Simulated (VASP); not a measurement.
Here is a VASP 6.6.1 calculation.

The input INCAR:

```
  PREC = Normal
  ENCUT = 520
  EDIFF = 1E-4
  ISMEAR = 0
  SIGMA = 0.15
  LREAL = False
  LASPH = True
  NELM = 60
  ALGO = Fast
  ISIF = 3
  LWAVE = False
  LCHARG = False
  GGA = PE
  IBRION = 2
  NSW = 24
  EDIFFG = -0.08
```

KPOINTS

```
Automatic mesh
0
Gamma
  5 5 5
```

The input POSCAR:

```
SnGe
1.0
    3.8821061700      0.0000000000      0.0000000000
    0.0000000000      3.8821061700      0.0000000000
    0.0000000000      0.0000000000      3.8821061700
Sn Ge
1 1
Direct
    0.0000000000      0.0000000000      0.0000000000
    0.5000000000      0.5000000000      0.5000000000
```

Potentials or basis: VASP PAW PBE potentials, release 64 (Sn_d, Ge_d).

The run is started by

```bash
$ cat potpaw_PBE.64/Sn_d/POTCAR potpaw_PBE.64/Ge_d/POTCAR > POTCAR
$ mpirun -np 1 vasp_std > vasp.out
```

(1) Predict the band gap on the k mesh.

(2) Predict the relaxed volume.

(3) What does it give for the space group after relaxing (to 0.05 Å)?

Answers

(1) none (metal or under the smearing width).

(2) 23.31 Å³/atom.

(3) Pm-3m (No. 221).

Caveat: the volume moved by over 15 % at a fixed basis, so the end points are rough.

Cost: the PBE cell relaxation behind this (2 atoms in its input) took 23 s of wall time on one MPI rank of Intel Xeon Platinum 8488C (Sapphire Rapids). The host was shared with other jobs, which can slow a run.
